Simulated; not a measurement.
# Lattice vibrations of ZnCl₂ at Γ

All numbers below come from DFT PBE, scalar-relativistic, plane waves, PAW. Cutoff 420 eV, 4×4×4 k-points (Γ-centred), fixed occupations. No spin polarisation. Phonons by linear response, acoustic sum rule imposed.

The cell, relaxed at this level:
```xyz
6
Lattice="0.0000 5.2710 5.2710 5.2710 0.0000 5.2710 5.2710 5.2710 0.0000" Properties=species:S:1:pos:R:3 pbc="T T T"
Zn    7.9065    7.9065    7.9065
Zn    5.2710    5.2710    5.2710
Cl    6.5888    6.5888    6.5888
Cl    3.9533    3.9533    6.5888
Cl    3.9533    6.5888    3.9533
Cl    6.5888    3.9533    3.9533
```

The cell was found from a structure generator's guess, not taken from experiment.

Question: Is this structure stable against zone-centre distortions?

Answer: No: 8 of the 15 optical modes are imaginary.

Question: List the optical modes at Γ without the LO field (i marks imaginary ones).

Answer:
```json
{"frequency (THz)": "2.13i", "degeneracy": "3", "IR intensity of the level ((D/Å)²/amu)": "0.00"}
{"frequency (THz)": "1.52i", "degeneracy": "3", "IR intensity of the level ((D/Å)²/amu)": "4.21"}
{"frequency (THz)": "0.36i", "degeneracy": "2", "IR intensity of the level ((D/Å)²/amu)": "0.00"}
{"frequency (THz)": "5.62", "degeneracy": "3", "IR intensity of the level ((D/Å)²/amu)": "0.00"}
{"frequency (THz)": "8.57", "degeneracy": "3", "IR intensity of the level ((D/Å)²/amu)": "28.96"}
{"frequency (THz)": "10.50", "degeneracy": "1", "IR intensity of the level ((D/Å)²/amu)": "0.00"}
```

Time and hardware: the PBE phonon run behind this took 4 min (wall time) on one thread of Arm Neoverse V1, with a peak memory of 1.5 GiB. Launch command: `dft run input.yaml --threads 1 --pin off --max-ram 2560MiB --backend cpu --events-out ev --progress --plain --runs-dir out`. The host was shared with other jobs. The program was a development build.
